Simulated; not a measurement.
# NaF (001) on W(100): work function and capacitance, part 3 of 6

Wanted: Δφ, ε and EOT of NaF (001) on W(100).

Plane-wave DFT, PBE-D3(BJ), built-in PAW.

So far, work function, upper face (eV): step 2 (the bare metal) 4.08; step 3 (7 atoms, units 1) 1.59.

**6. Field on, atoms free, 7 atoms, units 1, field 0.1 V/Å**

Now the atoms may follow the field. A weak field makes forces of meV/Å to tens of meV/Å, so the force tolerance is set well below the usual one.

input.yaml reads:

```yaml
crystal:
  lattice:
    - [3.2739044, 0.0, 0.0]
    - [0.0, 3.2739044, 0.0]
    - [0.0, 0.0, 26.4429729373]
  atoms:
    - { symbol: W, position: [0.0, 0.0, 0.3403550736] }
    - { symbol: W, position: [0.5, 0.5, 0.3984373565] }
    - { symbol: W, position: [0.0, 0.0, 0.4553153252] }
    - { symbol: W, position: [0.5, 0.5, 0.5165778652] }
    - { symbol: W, position: [0.0, 0.0, 0.5671640561] }
    - { symbol: Na, position: [0.5, 0.5, 0.6517044816] }
    - { symbol: F, position: [0.0, 0.0, 0.6546413415] }
kpoints:
  mp_grid: { grid: [10, 10, 1] }
hamiltonian:
  xc: pbe
  dispersion: d3bj
scf:
  occupations: { method: fermi_dirac, width: 0.1 }
  convergence: { dr2_threshold: 1.0e-10 }
efield:
  axis: 3
  dipole_correction: true
  ramp_position: 0.97
  ramp_width: 0.06
  amplitude: 0.1
relax:
  f_tol: 0.001
  max_steps: 60
  constraints: [{ sites: [0, 1] }]
output:
  write_potential: true
  write_density: true
  volumetric_format: npy
```

Started as:

```console
> dft run input.yaml --threads 4 --pin off --max-ram 12288MiB --backend cpu --events-out ev --progress --plain --runs-dir out
```

Numbers of over 12 decimals in the logs are rounded to 6 here.

What it wrote:

```text
[...]
Crystal: 7 atoms, lattice volume = 283.428 Å³
Basis set: ecut = 420 eV, 5617 PW (Γ), exchange–correlation on 48×48×360 points (8 copies of the dense FFT grid, shifted against one another)
Bands: 52, of which v1, the nominal top of the filled ones, is band 43 counted from 1 (42 counted from 0)
Symmetry: 8 space group operations
[...]
k-points: 21 of 100
[...]
SCF iter   1: F=—  HF=-54222.867553 eV  |F-HF|=—  |Δ(HF+E_count)|=         —  Δρ=5.21e-2  dr2=4.98e1  ethr=3.10e-3  p=0.067 e·Å  D=4.28e-2 V/Å  ΔV_dip=-1.13 eV  dr2_dipole=1.00e1  V_vac-E_F(+/−)=7.45/6.16 eV  ⟨swp⟩=8.9  Hψ=5093  notcnv=0
[...]
SCF iter  18: F=-54218.923200 eV  HF=-54218.923200 eV  |F-HF|=1.31e-10  |Δ(HF+E_count)|=  8.00e-11  Δρ=3.81e-8  dr2=1.67e-11  ethr=1.00e-12  p=0.229 e·Å  D=1.46e-1 V/Å  ΔV_dip=-3.87 eV  dr2_dipole=2.51e-12  V_vac-E_F(+/−)=2.09/3.54 eV  ⟨swp⟩=8.5  Hψ=5893  notcnv=0
[...]
SCF 1 converged in 18 iterations: F = -54218.923200 eV  dr2 = 1.67e-11
[...]
relax step   1: F+E_penalty+E_count = -54218.92320045 eV  Δ(F+E_penalty+E_count) = +0.000e0 eV  max|allowed force component| = 2.122e-3 eV/Å  Δτ_max = 0.0000 Å  (18 SCF iters, accepted)
[...]
SCF iter   7: F=-54218.923197 eV  HF=-54218.923197 eV  |F-HF|=4.37e-11  |Δ(HF+E_count)|=  2.55e-10  Δρ=9.08e-8  dr2=7.01e-11  ethr=1.00e-12  p=0.229 e·Å  D=1.46e-1 V/Å  ΔV_dip=-3.87 eV  dr2_dipole=2.58e-11  V_vac-E_F(+/−)=2.09/3.54 eV  ⟨swp⟩=8.4  Hψ=6262  notcnv=0
[...]
SCF 2 converged in 7 iterations: F = -54218.923197 eV  dr2 = 7.01e-11
relax step   2: F+E_penalty+E_count = -54218.92319749 eV  Δ(F+E_penalty+E_count) = +2.954e-6 eV  max|allowed force component| = 7.438e-3 eV/Å  Δτ_max = 0.0012 Å  (7 SCF iters, rejected (line search))
SCF iter   1: F=—  HF=-54218.923233 eV  |F-HF|=—  |Δ(HF+E_count)|=         —  Δρ=8.37e-5  dr2=1.22e-4  ethr=2.37e-6  p=0.229 e·Å  D=1.46e-1 V/Å  ΔV_dip=-3.87 eV  dr2_dipole=3.37e-5  V_vac-E_F(+/−)=2.09/3.54 eV  ⟨swp⟩=2.1  Hψ=1503  notcnv=0
[...]
SCF iter   7: F=-54218.923201 eV  HF=-54218.923201 eV  |F-HF|=6.55e-11  |Δ(HF+E_count)|=  2.18e-11  Δρ=9.69e-8  dr2=3.51e-11  ethr=1.00e-12  p=0.229 e·Å  D=1.46e-1 V/Å  ΔV_dip=-3.87 eV  dr2_dipole=7.03e-12  V_vac-E_F(+/−)=2.09/3.54 eV  ⟨swp⟩=7.0  Hψ=6660  notcnv=0
[...]
SCF 3 converged in 7 iterations: F = -54218.923201 eV  dr2 = 3.51e-11
relax step   3: F+E_penalty+E_count = -54218.92320149 eV  Δ(F+E_penalty+E_count) = -1.044e-6 eV  max|allowed force component| = 4.075e-4 eV/Å  Δτ_max = 0.0006 Å  (7 SCF iters, accepted)
[...]
the search or the solves at the SCF's close seem to have found levels that the self-consistency loop had missed (the run counts 1). By its estimate they hold 5.54e-12 electrons. The energies and the density leave them out; if the run goes on with those levels, later outputs use occupations computed again with them
[...]
SCF converged after 7 iterations
Free energy (F): -54218.923201 eV
[...]
Internal energy: -54218.710496 eV  (E = F + TS)
E sigma→0 (E₀):  -54218.816849 eV
Entropy (-TS):   -0.212706 eV (-30.387 meV/atom)
Fermi energy:    5.125729 eV
Dipole field:    D = 0.146166 V/Å  (p = 0.228943 e·Å, saw-weighted, corrected)
Work function:   not extracted (applied field tilts the vacuum); planar V_es + V_field profile in the machine report
[...]
--- Forces (eV/Å), atoms counted from 1 ---
  atom   1  W      0.00000000     0.00000000     1.82958766
  atom   2  W     -0.00000000     0.00000000    -1.82947418
  atom   3  W     -0.00000000     0.00000000     0.00000872
  atom   4  W      0.00000000     0.00000000    -0.00040749
  atom   5  W      0.00000000     0.00000000     0.00039254
  atom   6  Na     0.00000000     0.00000000    -0.00021890
  atom   7  F      0.00000000     0.00000000     0.00010891
  max |Σ_I F_I| component: 2.73e-6 eV/Å
--- Band table (eV; the first three rows and the last of 21) ---
  k-point 0: bands = [... 39 lower, 4.4607, 4.4607, 4.7332, 4.8794, 5.0498, 5.0498, 5.2233, 5.4796, ... 5 higher]
  k-point 1: bands = [... 39 lower, 4.3520, 4.5671, 4.8113, 4.8495, 5.1247, 5.4082, 5.4711, 5.8732, ... 5 higher]
  k-point 2: bands = [... 39 lower, 3.9128, 4.3173, 4.5657, 4.8956, 5.5017, 5.7268, 5.8896, 6.0153, ... 5 higher]
  k-point 20: bands = [... 39 lower, 3.9127, 3.9127, 6.3595, 6.3595, 6.4886, 6.9817, 6.9958, 7.0408, ... 5 higher]
--- Relaxed structure (3 steps of the walk, 2 accepted, 0 SCFs on fresh bases) ---
  F+E_penalty+E_count = -54218.92320149 eV   max|allowed force component| = 4.075e-4 eV/Å
  atoms:
    - { symbol: W, position: [0.0, 0.0, 0.340355] }
    - { symbol: W, position: [0.5, 0.5, 0.398437] }
    - { symbol: W, position: [0, 0.0, 0.455320] }
    - { symbol: W, position: [0.5, 0.5, 0.516587] }
    - { symbol: W, position: [0, 0.0, 0.567174] }
    - { symbol: Na, position: [0.5, 0.5, 0.651683] }
    - { symbol: F, position: [0, 0.0, 0.654643] }
```

It took 29 s on 4 threads of Arm Neoverse V1, shared host; peak memory 0.71 GiB.

Hardly anything moved in the relaxation; the energy changed by under 0.2 meV an atom.

Numbers from this step:

```
energy at zero smearing : -54218.8168 eV
dipole along the normal : 0.2289 e·Å
```

The relaxation took 3 steps and lowered the energy by 1.0e-6 eV; the largest force on the free atoms ends at 4.1e-4 eV/Å.

The dipole is 0.229 e·Å.

**7. Relaxing in the field, 7 atoms, units 1, field -0.1 V/Å**

The opposite sign, again from the field-free geometry; the difference of the two cancels what relaxes without a field.

Edit input.yaml of step 6 so:

```diff
@@ -26,3 +26,3 @@
   ramp_width: 0.06
-  amplitude: 0.1
+  amplitude: -0.1
 relax:
```

What it wrote:

```text
[...]
Crystal: 7 atoms, lattice volume = 283.428 Å³
Basis set: ecut = 420 eV, 5617 PW (Γ), exchange–correlation on 48×48×360 points (8 copies of the dense FFT grid, shifted against one another)
Bands: 52, of which v1, the nominal top of the filled ones, is band 43 counted from 1 (42 counted from 0)
Symmetry: 8 space group operations
[...]
k-points: 21 of 100
[...]
SCF iter   1: F=—  HF=-54222.890242 eV  |F-HF|=—  |Δ(HF+E_count)|=         —  Δρ=5.21e-2  dr2=4.99e1  ethr=3.10e-3  p=-0.067 e·Å  D=-4.28e-2 V/Å  ΔV_dip=1.13 eV  dr2_dipole=9.79e0  V_vac-E_F(+/−)=6.15/7.45 eV  ⟨swp⟩=9.0  Hψ=5067  notcnv=0
[...]
SCF iter  20: F=-54218.893033 eV  HF=-54218.893033 eV  |F-HF|=1.46e-11  |Δ(HF+E_count)|=  1.67e-10  Δρ=8.04e-8  dr2=4.98e-11  ethr=1.00e-12  p=0.069 e·Å  D=4.43e-2 V/Å  ΔV_dip=-1.17 eV  dr2_dipole=1.68e-11  V_vac-E_F(+/−)=1.10/4.71 eV  ⟨swp⟩=9.8  Hψ=6787  notcnv=0
[...]
SCF 1 converged in 20 iterations: F = -54218.893033 eV  dr2 = 4.98e-11
[...]
relax step   1: F+E_penalty+E_count = -54218.89303294 eV  Δ(F+E_penalty+E_count) = +0.000e0 eV  max|allowed force component| = 1.323e-2 eV/Å  Δτ_max = 0.0000 Å  (20 SCF iters, accepted)
[...]
SCF iter   9: F=-54218.893065 eV  HF=-54218.893065 eV  |F-HF|=1.16e-10  |Δ(HF+E_count)|=  2.62e-10  Δρ=5.99e-8  dr2=3.67e-11  ethr=1.00e-12  p=0.069 e·Å  D=4.39e-2 V/Å  ΔV_dip=-1.16 eV  dr2_dipole=1.58e-11  V_vac-E_F(+/−)=1.12/4.71 eV  ⟨swp⟩=7.3  Hψ=6462  notcnv=0
[...]
SCF 2 converged in 9 iterations: F = -54218.893065 eV  dr2 = 3.67e-11
relax step   2: F+E_penalty+E_count = -54218.89306482 eV  Δ(F+E_penalty+E_count) = -3.188e-5 eV  max|allowed force component| = 8.706e-3 eV/Å  Δτ_max = 0.0042 Å  (9 SCF iters, accepted)
SCF iter   1: F=—  HF=-54218.893156 eV  |F-HF|=—  |Δ(HF+E_count)|=         —  Δρ=1.90e-4  dr2=8.38e-4  ethr=2.99e-6  p=0.069 e·Å  D=4.39e-2 V/Å  ΔV_dip=-1.16 eV  dr2_dipole=3.80e-4  V_vac-E_F(+/−)=1.11/4.71 eV  ⟨swp⟩=2.2  Hψ=1811  notcnv=0
[...]
SCF iter   9: F=-54218.893075 eV  HF=-54218.893075 eV  |F-HF|=6.55e-11  |Δ(HF+E_count)|=  3.49e-10  Δρ=8.33e-8  dr2=7.29e-11  ethr=1.00e-12  p=0.068 e·Å  D=4.33e-2 V/Å  ΔV_dip=-1.15 eV  dr2_dipole=1.97e-13  V_vac-E_F(+/−)=1.13/4.71 eV  ⟨swp⟩=9.4  Hψ=6499  notcnv=0
[...]
SCF 3 converged in 9 iterations: F = -54218.893075 eV  dr2 = 7.29e-11
relax step   3: F+E_penalty+E_count = -54218.89307475 eV  Δ(F+E_penalty+E_count) = -9.932e-6 eV  max|allowed force component| = 5.557e-3 eV/Å  Δτ_max = 0.0045 Å  (9 SCF iters, accepted)
SCF iter   1: F=—  HF=-54218.893117 eV  |F-HF|=—  |Δ(HF+E_count)|=         —  Δρ=7.33e-5  dr2=9.18e-5  ethr=1.61e-6  p=0.068 e·Å  D=4.33e-2 V/Å  ΔV_dip=-1.15 eV  dr2_dipole=3.82e-5  V_vac-E_F(+/−)=1.13/4.71 eV  ⟨swp⟩=2.0  Hψ=1640  notcnv=0
[...]
SCF iter   8: F=-54218.893079 eV  HF=-54218.893079 eV  |F-HF|=8.00e-11  |Δ(HF+E_count)|=    0.00e0  Δρ=9.80e-8  dr2=6.79e-11  ethr=1.00e-12  p=0.068 e·Å  D=4.34e-2 V/Å  ΔV_dip=-1.15 eV  dr2_dipole=8.74e-13  V_vac-E_F(+/−)=1.13/4.71 eV  ⟨swp⟩=7.2  Hψ=6762  notcnv=0
[...]
SCF 4 converged in 8 iterations: F = -54218.893079 eV  dr2 = 6.79e-11
relax step   4: F+E_penalty+E_count = -54218.89307855 eV  Δ(F+E_penalty+E_count) = -3.798e-6 eV  max|allowed force component| = 5.086e-4 eV/Å  Δτ_max = 0.0016 Å  (8 SCF iters, accepted)
[...]
SCF converged after 8 iterations
Free energy (F): -54218.893079 eV
[...]
Internal energy: -54218.677603 eV  (E = F + TS)
E sigma→0 (E₀):  -54218.785341 eV
Entropy (-TS):   -0.215476 eV (-30.782 meV/atom)
Fermi energy:    5.081967 eV
Dipole field:    D = 0.043447 V/Å  (p = 0.068052 e·Å, saw-weighted, corrected)
Work function:   not extracted (applied field tilts the vacuum); planar V_es + V_field profile in the machine report
[...]
--- Forces (eV/Å), atoms counted from 1 ---
  atom   1  W      0.00000000     0.00000000     1.83870090
  atom   2  W      0.00000000     0.00000000    -1.83896933
  atom   3  W     -0.00000000     0.00000000    -0.00014939
  atom   4  W     -0.00000000     0.00000000     0.00050864
  atom   5  W     -0.00000000     0.00000000    -0.00032703
  atom   6  Na    -0.00000000     0.00000000     0.00006084
  atom   7  F      0.00000000     0.00000000     0.00013289
  max |Σ_I F_I| component: 4.25e-5 eV/Å
--- Band table (eV; the first three rows and the last of 21) ---
  k-point 0: bands = [... 39 lower, 4.4160, 4.4160, 4.6883, 4.8761, 5.0056, 5.0056, 5.0695, 5.4351, ... 5 higher]
  k-point 1: bands = [... 39 lower, 4.3072, 4.5303, 4.7670, 4.8152, 5.0742, 5.2849, 5.4263, 5.8206, ... 5 higher]
  k-point 2: bands = [... 39 lower, 3.8682, 4.2801, 4.5213, 4.8541, 5.4660, 5.6822, 5.7437, 5.9708, ... 5 higher]
  k-point 20: bands = [... 39 lower, 3.8695, 3.8695, 6.3220, 6.3220, 6.4465, 6.9373, 6.9555, 7.0008, ... 5 higher]
--- Relaxed structure (4 steps of the walk, 4 accepted, 0 SCFs on fresh bases) ---
  F+E_penalty+E_count = -54218.89307855 eV   max|allowed force component| = 5.086e-4 eV/Å
  atoms:
    - { symbol: W, position: [0.0, 0.0, 0.340355] }
    - { symbol: W, position: [0.5, 0.5, 0.398437] }
    - { symbol: W, position: [0, 0.0, 0.455317] }
    - { symbol: W, position: [0.5, 0.5, 0.516583] }
    - { symbol: W, position: [0, 0.0, 0.567169] }
    - { symbol: Na, position: [0.5, 0.5, 0.651879] }
    - { symbol: F, position: [0, 0.0, 0.654517] }
```

Run time: 39 s. Hardware: 4 threads; peak memory 0.7 GiB.

No atom moved by 0.005 Å in the relaxation.

This step gave:

- energy at zero smearing: -54218.7853 eV
- dipole along the normal: 0.06805 e·Å

The relaxation took 4 steps and lowered the energy by 4.6e-5 eV; the largest force on the free atoms ends at 5.1e-4 eV/Å.

The dipole is 0.0681 e·Å.

[end of part 3 of 6]

[Logs are printed without paths, hosts, clocks, repeated set-up lines and the standing remarks that a program may print on its own settings, such as how far it seeks lower states.]

[Hosts, paths, dates, database ids (printed as entryN), source tags and the programs' standing remarks are cut or masked in the printed files.]

[Maps of the electrostatic potential energy from the program leave out the sawtooth potential of an applied field or a dipole correction, so their vacuum need not be flat; planar profiles and work functions include it.]
